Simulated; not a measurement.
Computed with DFT PBE, scalar-relativistic, plane waves, PAW. All cells share a 420 eV cutoff and Γ-centred k meshes spaced about 0.3 Å⁻¹ or finer (0.25 for metals, 2π included). Collinear spin where magnetic atoms keep a moment.

All energies are static (0 K, no zero-point motion).

Two relaxed structures of GaNi2O5:

A. (no moments)

```cif
data_structure
_symmetry_space_group_name_H-M 'Cmcm'
_symmetry_Int_Tables_number 63
_cell_length_a 3.7863
_cell_length_b 9.3765
_cell_length_c 9.4775
_cell_angle_alpha 90.000
_cell_angle_beta 90.000
_cell_angle_gamma 90.000
_cell_volume 336.48
loop_
_atom_site_label
_atom_site_type_symbol
_atom_site_symmetry_multiplicity
_atom_site_Wyckoff_symbol
_atom_site_fract_x
_atom_site_fract_y
_atom_site_fract_z
_atom_site_occupancy
Ga1 Ga 4 c 0.50000 0.30188 0.75000 1
Ni1 Ni 8 f 0.00000 0.14030 0.94229 1
O1 O 8 f 0.50000 0.45047 0.88586 1
O2 O 8 f 0.50000 0.18667 0.94246 1
O3 O 4 c 0.50000 0.27103 0.25000 1
```

B. (ferromagnetic moments up to 0.6 μB)

```cif
data_structure
_symmetry_space_group_name_H-M 'P4/mmm'
_symmetry_Int_Tables_number 123
_cell_length_a 3.7140
_cell_length_b 3.7140
_cell_length_c 6.5506
_cell_angle_alpha 90.000
_cell_angle_beta 90.000
_cell_angle_gamma 90.000
_cell_volume 90.36
loop_
_atom_site_label
_atom_site_type_symbol
_atom_site_symmetry_multiplicity
_atom_site_Wyckoff_symbol
_atom_site_fract_x
_atom_site_fract_y
_atom_site_fract_z
_atom_site_occupancy
Ga1 Ga 1 b 0.00000 0.00000 0.50000 1
Ni1 Ni 2 f 0.00000 0.50000 0.00000 1
O1 O 2 e 0.00000 0.50000 0.50000 1
O2 O 1 c 0.50000 0.50000 0.00000 1
O3 O 2 g 0.00000 0.00000 0.82870 1
```

Task: Which would you expect to be lower, and how large is the difference?

Result: A is lower, by 0.53 eV/atom. A has space group Cmcm (No. 63), 10.5 Å³/atom and no gap on its mesh; B has space group P4/mmm (No. 123), 11.3 Å³/atom and no gap. Counting O atoms around Ga and Ni (those within 1.25 times the shortest such distance or 1.15 times the sum of covalent radii; a plus sign parts nearer from farther groups), A has Ga 6, Ni 6 and B has Ga 4+2, Ni 2+4. Their magnetic states differ too. The denser one is the lower, and pressure would at first widen the difference. In A, around Ga lie 2 O at 1.90 Å and 4 O at 2.01–2.12 Å; around Ni lie 6 O at 1.84–2.00 Å; O on a site of symmetry m is surrounded by 2 Ni at 1.84–1.86 Å and 1 Ga at 1.90 Å; 2 more sites not described. In B, around Ga lie 4 O at 1.86 Å and 2 O at 2.15 Å; around Ni lie 2 O at 1.86 Å and 4 O at 2.17 Å; O on a site of symmetry mmm is surrounded by 2 Ga at 1.86 Å; 2 more sites not described. Both come from trial cells of a structure search.

No Hubbard U is applied to the open shell of Ni. Another magnetic order may lie lower. Trial moments fell under 0.15 μB along the way in Cmcm; another start might hold them. In such compounds a missing gap is often an artefact of a semilocal functional without U, since the open shell pins the Fermi level. Cells relaxed within their symmetry can be saddle points.

Timing: 3 of the runs behind this (PBE cell relaxation; inputs of 8 to 16 atoms) took 2.7 to 13 min of wall time each, on one thread of Intel Xeon 6975P-C (Granite Rapids). Launch command: `dft run input.yaml --threads 1 --pin off --max-ram 2560MiB --backend cpu --events-out ev --progress --plain --runs-dir out`. The hosts were shared, and the program was a development build.
